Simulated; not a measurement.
zincblende-structured ThTe

Method: PBE, scalar-relativistic; no spin polarisation; PAW, 420 eV, 8×8×8 k-mesh, Gaussian smearing of 0.05 eV; PAW files: the program's generated set soft_2.

```xyz
2
Lattice="0.0000 3.5382 3.5382 3.5382 0.0000 3.5382 3.5382 3.5382 0.0000" Properties=species:S:1:pos:R:3 pbc="T T T"
Th    0.0000    0.0000    0.0000
Te    1.7691    1.7691    1.7691
```

The start was a prototype's sites filled with these elements. The Crystallography Open Database lists the compound in space group Pm-3m, so this is a trial structure.

Cell and atoms are those of this level's equilibrium.

Path: Γ–X–U | K–Γ–L–W–X, with Γ = (0.000, 0.000, 0.000), X = (-0.500, -0.500, 0.000), U = (-0.375, -0.375, 0.250), K = (-0.375, 0.000, 0.375), L = (0.000, 0.000, 0.500), W = (-0.500, -0.250, 0.250) in reciprocal vectors of the calculation's cell.

Question: Is it a metal or an insulator, and if it has a gap, where are the band edges on this path?

Answer: A metal: bands cross the Fermi level.

Levels between -4 and 3 eV from the Fermi level at the path's named points:
```tsv
point	below E_F (eV)	above E_F (eV)
Γ	-0.92	0.51 0.51 0.73 0.73 0.73 1.02 1.02 1.02 1.84
X	-3.27 -3.27 -0.68 0.00	0.61 0.64 0.64 1.01 1.08 1.08 1.32 1.53 2.14 2.14
U and K	-3.63 -3.47 -0.78	0.25 0.36 0.71 0.77 0.97 1.09 1.10 1.25 1.37 2.55 2.76
L	-3.89 -3.89	0.08 0.28 0.40 0.40 0.82 0.82 1.03 1.23 1.23 1.41 2.90
W	-3.26 -0.78 0.00	0.54 0.64 0.81 0.98 1.09 1.14 1.17 1.43 2.30
```

A formal count (Th⁴⁺, Te²⁻) leaves 2 electrons a formula unit beyond the anions' closed shells. They go into the bands above the anion p states, which fits the metal found.

Run time: 11 s on 2 threads of Intel(R) Xeon(R) 6975P-C (Granite Rapids), on a shared host, peak memory 0.51 GiB.

Scalar-relativistic only: spin–orbit splittings of the heavy atoms' levels are missing.
